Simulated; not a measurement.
An input:

```yaml
crystal:
  lattice:
    - [4.1759195843, 0.0, 0.0]
    - [-2.0879597921, 3.6164524442, 0.0]
    - [0.0, 0.0, 2.5133700813]
  atoms:
    - { symbol: Ni, position: [0.0, 1.0, 0.0] }
    - { symbol: Ni, position: [0.3333333333, 0.6666666667, 0.5] }
    - { symbol: Ni, position: [0.6666666667, 0.3333333333, 0.5] }
hamiltonian:
  xc: revpbe
  pseudopotentials:
    kind: paw
    paw:
      Ni: "pseudopotentials/Ni.paw"
basis:
  ecutwfc: 420
  fft_grid_basis: typed
kpoints:
  mp_grid: { grid: [12, 12, 17], shift: [0, 0, 0] }
magnetization:
  spin_polarized: false
scf:
  occupations: { method: fermi_dirac, width: 0.1 }
output:
  stress: true
  write_density: true
  write_potential: true
  elf: true
  volumetric_format: npy
```

and its output:

```
Engine: dft, aarch64-unknown-linux-gnu
Pseudopotentials: kind: paw
Pseudopotential: Ni, paw, valence charge 18, recommended cutoff 420 eV (normal) 
Functional definition: revPBE
  parameter kappa = 1.245
  parameter beta = 0.06672455060314922
  exchange = pbe_x(kappa = kappa, mu = beta*pi^2/3)
  correlation = pbe_c(beta = beta)
Crystal: 3 atoms, lattice volume = 37.957 Å³
Basis set: ecut = 420 eV, 735 PW (Γ)
Bands: 33, of which v1, the nominal top of the filled ones, is band 27 counted from 1 (26 counted from 0)
Symmetry: 24 space group operations
Space group: P6/mmm (ITA 191), of the structure as read, at distance tolerance 3.4e-5 Å
k-points: 171 of 2448
Non-local potential: Ni, projectors of the file, l = 0: 3, l = 1: 2, l = 2: 3, l = 3: 1
PAW form: soft (Blöchl's): semilocal exchange-correlation on the pseudo side does not see the compensation charge
PAW frozen core: Ni, regenerated for the run's functional, and the local potential with it (the file was generated under x = pbe(κ = 0.804, μ = 0.2195149727645171), c = pbe(β = 0.06672455060314922))
PAW one-centre angular grid: Ni, 590 points (default); XC on 64 Gauss nodes
Initial density: superposition of atomic densities (neutral atoms: chi_scale 0, normalization atom), corrected by the library's trained network
Initial wavefunctions: pseudopotential atomic-orbital guess
Functional: x = revpbe(κ = 1.245, μ = 0.2195149727645171), c = pbe(β = 0.06672455060314922)
SCF iter   1: F=—  HF=-17529.309657 eV  |F-HF|=—  |Δ(HF+E_count)|=         —  Δρ=8.80e-3  dr2=1.41e-2  ethr=1.77e-3  ⟨swp⟩=4.8  Hψ=18277  notcnv=0  defer=31
SCF iter   2: F=—  HF=-17529.308513 eV  |F-HF|=—  |Δ(HF+E_count)|=   1.14e-3  Δρ=5.54e-3  dr2=1.03e-2  ethr=2.60e-5  ⟨swp⟩=2.3  Hψ=9370  notcnv=0  defer=33
SCF iter   3: F=—  HF=-17529.308440 eV  |F-HF|=—  |Δ(HF+E_count)|=   7.35e-5  Δρ=2.28e-3  dr2=1.76e-3  ethr=1.91e-5  ⟨swp⟩=1.0  Hψ=5598  notcnv=0  defer=33
SCF iter   4: F=—  HF=-17529.308474 eV  |F-HF|=—  |Δ(HF+E_count)|=   3.48e-5  Δρ=2.40e-4  dr2=8.19e-6  ethr=3.27e-6  ⟨swp⟩=1.0  Hψ=5598  notcnv=0  defer=33
SCF iter   5: F=—  HF=-17529.308472 eV  |F-HF|=—  |Δ(HF+E_count)|=   2.67e-6  Δρ=6.83e-5  dr2=3.45e-7  ethr=1.52e-8  ⟨swp⟩=2.2  Hψ=8365  notcnv=0  defer=33
SCF iter   6: F=-17529.308472 eV  HF=-17529.308472 eV  |F-HF|=1.76e-8  |Δ(HF+E_count)|=   4.13e-7  Δρ=1.27e-5  dr2=2.62e-8  ethr=1.85e-10  ⟨swp⟩=10.1  Hψ=42284  notcnv=0
SCF 1 converged in 6 iterations: F = -17529.308472 eV  dr2 = 2.62e-8
SCF converged after 6 iterations
Free energy (F): -17529.308472 eV
Harris-Foulkes:  -17529.308472 eV  (|F-HF|=1.76e-8)
Internal energy: -17529.016549 eV  (E = F + TS)
E sigma→0 (E₀):  -17529.162511 eV
Entropy (-TS):   -0.291923 eV (-97.308 meV/atom)
Fermi energy:    14.923874 eV
--- Per-component energies (eV) ---
  E_band       = -1001.789651
  E_kinetic    = 839.893099
  E_local      = -11083.945315  (includes V_loc(G=0)·N_el)
  E_nonlocal   = 1914.622241
  E_hartree    = 4618.601058
  E_xc         = -250.045771
  E_vxc        = -321.783689  (∫ρ·V_xc dr)
  E_paw        = -4907.192465  (= ΣΔE_a)
  E_vpaw       = -1587.773907  (= ΣTr[D̂ρ^β])
  E_aug_tail   = 0.001658  (compensation charges beyond the density's cutoff)
  E_ewald      = -8660.856608
  E_core_change = -0.094446  (= ΣΔE_core)
  E_smearing   = -0.291923  (= −TS)
  E_closure    = 0.000000  (closes the sum)
  Σ components = -17529.308472   (vs F -17529.308472, Δ=0.00e0)
--- Stress (GPa, compression-positive) ---
      -15.468386      -0.000000       0.000000
       -0.000000     -15.468386       0.000000
        0.000000       0.000000     -14.915117
  P = ⅓ Tr σ = -15.2840 GPa (-152.840 kbar)
--- Band table (eV; the first three rows and the last of 171) ---
  k-point 0: bands = ["-88.0020", "-87.9760", "-87.8836", "-48.4057", "-48.4057", "-48.3041", "-48.3041", "-48.2531", "-48.2271", "-48.2214", "-48.1791", "-48.1791", "6.9681", "11.7766", "12.6872", "12.6872", "12.7160", "12.7160", "12.7990", "13.1855", "13.6606", "13.6606", "14.0636", "14.0636", "14.1174", "14.1174", "14.9589", "14.9589", "20.5726", "20.5726", "20.5763", "20.5763", "22.1910"]
  k-point 1: bands = ["-88.0016", "-87.9757", "-87.8833", "-48.4053", "-48.4053", "-48.3035", "-48.3035", "-48.2564", "-48.2308", "-48.2248", "-48.1790", "-48.1790", "7.0556", "11.8226", "12.6617", "12.6617", "12.6925", "12.6925", "12.8713", "13.2316", "13.6229", "13.6229", "14.1088", "14.1088", "14.1113", "14.1113", "14.9404", "14.9404", "20.6596", "20.6596", "20.6712", "20.6712", "22.2264"]
  k-point 2: bands = ["-88.0006", "-87.9748", "-87.8824", "-48.4043", "-48.4043", "-48.3020", "-48.3020", "-48.2658", "-48.2415", "-48.2345", "-48.1788", "-48.1788", "7.3155", "11.9519", "12.5849", "12.5849", "12.6263", "12.6263", "13.0821", "13.3685", "13.5550", "13.5550", "14.0805", "14.0805", "14.2132", "14.2132", "14.8937", "14.8937", "20.9035", "20.9035", "20.9596", "20.9596", "22.3346"]
  k-point 170: bands = ["-87.9793", "-87.9793", "-87.8743", "-48.4168", "-48.3420", "-48.3420", "-48.3349", "-48.3349", "-48.3297", "-48.2767", "-48.1751", "-48.1751", "11.4133", "12.1393", "12.1393", "12.4255", "12.5315", "12.5315", "13.3032", "13.3032", "13.7792", "13.7792", "14.0604", "14.8676", "14.9132", "15.0963", "15.0963", "16.4891", "18.2327", "18.2327", "20.5055", "20.5055", "21.4716"]
```

The revPBE equation of state behind this (3 atoms in its input) took 8.5 s of wall time on 2 threads (processor not recorded). The program was a development build.
